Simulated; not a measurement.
The calculation used an electronic-structure code, DFT PBE, scalar-relativistic, plane waves, PAW. All cells share a 420 eV cutoff and Γ-centred k meshes spaced at most about 0.3 Å⁻¹ (2π included). No spin polarisation.

All energies are static (0 K, no zero-point motion).

Compare these two cells of Mg₃ZnTe₄, each relaxed at this level.

A.

```xyz
8
Lattice="4.5332 0.0000 0.0000 0.0000 4.5332 0.0000 0.0000 0.0000 12.9237" Properties=species:S:1:pos:R:3 pbc="T T T"
Mg    0.0000    0.0000    9.7784
Mg    2.2666    2.2666    6.4618
Mg    0.0000    0.0000    3.1453
Zn    2.2666    2.2666    0.0000
Te    2.2666    0.0000    8.1205
Te    0.0000    2.2666    4.8032
Te    2.2666    0.0000    1.4845
Te    0.0000    2.2666   11.4392
```

B.

```xyz
8
Lattice="4.5375 0.0000 0.0000 -2.2688 3.9296 0.0000 0.0000 0.0000 14.9108" Properties=species:S:1:pos:R:3 pbc="T T T"
Mg    2.2688    1.3099    0.0733
Mg    2.2688    1.3099    7.3875
Mg    0.0000    0.0000   11.1874
Zn    0.0000    0.0000    3.7334
Te    2.2688    1.3099    2.9040
Te    2.2688    1.3099   10.2064
Te    0.0000    0.0000    6.4191
Te    0.0000    0.0000   14.0046
```

**Question.** Which form is favoured at zero pressure, and by what margin per atom?

**Answer.** A is lower, by 3 meV/atom. A has Mg and Zn ordered on zinc blende sites, space group P-4m2 (No. 115), 33.2 Å³/atom and a gap of 1.82 eV on its mesh; B has Mg and Zn ordered on wurtzite sites, space group P3m1 (No. 156), 33.2 Å³/atom and a gap of 1.48 eV. In A, Mg on a site of symmetry 2mm has 4 Te at 2.81 Å; Zn has 4 Te at 2.71 Å; Te on its first site is surrounded by 4 Mg at 2.81 Å; 2 more sites not described. In B, Mg on its first site has 4 Te at 2.80–2.83 Å; Zn is surrounded by 4 Te at 2.69–2.75 Å; around Te on its first site lie 3 Zn at 2.75 Å and 1 Mg at 2.83 Å; 5 more sites not described. Both come from invented guesses. Shaken at random and relaxed again, A came back.

Spin–orbit coupling, which can matter for Te, is left out. Kohn–Sham gaps at this level usually fall short of measured ones. The missing spin–orbit coupling can work the other way here. Cells without such a test can be saddle points.
